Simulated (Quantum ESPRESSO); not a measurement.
Set up this calculation in Quantum ESPRESSO 7.5, as the native input.

- Task: single point
- Functional: PBE
- Potentials or basis: SSSP 1.3 efficiency PBE
- Cutoff: 748 eV
- Density cutoff: 5987 eV
- k mesh: 8 × 8 × 8
- Occupations: fermi-dirac, width 0.05 eV
- Spin: collinear spin, ferromagnetic start
- Starting moments: [0.0, 0.0, 0.0, 2.0] μB
- Mixing beta: 0.3
- Most SCF iterations: 120
- SCF threshold: 8e-10 Ry

Be3V:

```
Be V
1.0
     3.33339    0.00000    0.00000
     0.00000    3.33339    0.00000
     0.00000    0.00000    3.33339
Be V
3 1
Cartesian
  0.0000 1.6667 1.6667
  1.6667 0.0000 1.6667
  1.6667 1.6667 0.0000
  0.0000 0.0000 0.0000
```

The cell was built by a generator and needn't be a form met in nature.

One way to write it, as run:

pw.in

```
&CONTROL
  calculation = 'scf'
  prefix = 'pwscf'
  outdir = './tmp'
  pseudo_dir = './pseudo'
  tprnfor = .true.
  tstress = .true.
  disk_io = 'low'
/
&SYSTEM
  ibrav = 0
  nat = 4
  ntyp = 2
  ecutwfc = 55
  ecutrho = 440
  nbnd = 22
  occupations = 'smearing'
  smearing = 'fd'
  degauss = 0.00367493
  nspin = 2
  starting_magnetization(1) = 0
  starting_magnetization(2) = 0.1538
/
&ELECTRONS
  conv_thr = 8d-10
  electron_maxstep = 120
  mixing_beta = 0.3
/
ATOMIC_SPECIES
Be     9.0122 be_pbe_v1.4.uspp.F.UPF
V     50.9415 v_pbe_v1.4.uspp.F.UPF
CELL_PARAMETERS angstrom
   3.3333928800    0.0000000000    0.0000000000
   0.0000000000    3.3333928800    0.0000000000
   0.0000000000    0.0000000000    3.3333928800
ATOMIC_POSITIONS crystal
Be     0.0000000000    0.5000000000    0.5000000000
Be     0.5000000000    0.0000000000    0.5000000000
Be     0.5000000000    0.5000000000    0.0000000000
V      0.0000000000    0.0000000000    0.0000000000
K_POINTS automatic
8 8 8 0 0 0
```

pp_density.in

```
&INPUTPP
  prefix = 'pwscf'
  outdir = './tmp'
  filplot = 'density.dat'
  plot_num = 0
/
&PLOT
  nfile = 1
  filepp(1) = 'density.dat'
  iflag = 3
  output_format = 6
  fileout = 'density.cube'
/
```

pp_potential.in

```
&INPUTPP
  prefix = 'pwscf'
  outdir = './tmp'
  filplot = 'potential.dat'
  plot_num = 11
/
&PLOT
  nfile = 1
  filepp(1) = 'potential.dat'
  iflag = 3
  output_format = 6
  fileout = 'potential.cube'
/
```

pp_spin.in

```
&INPUTPP
  prefix = 'pwscf'
  outdir = './tmp'
  filplot = 'spin.dat'
  plot_num = 6
/
&PLOT
  nfile = 1
  filepp(1) = 'spin.dat'
  iflag = 3
  output_format = 6
  fileout = 'spin.cube'
/
```

Potentials or basis: SSSP 1.3 efficiency PBE.

Run with:

```sh
$ OMP_NUM_THREADS=1 pw.x -in pw.in > pw.out
$ OMP_NUM_THREADS=1 pp.x -in pp_density.in > pp_density.out
$ OMP_NUM_THREADS=1 pp.x -in pp_potential.in > pp_potential.out
$ OMP_NUM_THREADS=1 pp.x -in pp_spin.in > pp_spin.out
```

It gave:

```
Pressure                                              : 4.4 GPa
Band gap on the k mesh                                : none (metal or under the smearing width)
Net moment                                            : 0.00 μB per cell
Absolute moment                                       : 0.00 μB per cell
Valence electrons inside the program's atomic spheres : Be 3.31; V 10.79
```

Run time: 50 s on 1 thread of Intel(R) Xeon(R) Platinum 8488C (Sapphire Rapids), with other jobs on the host, peak memory 0.22 GiB.
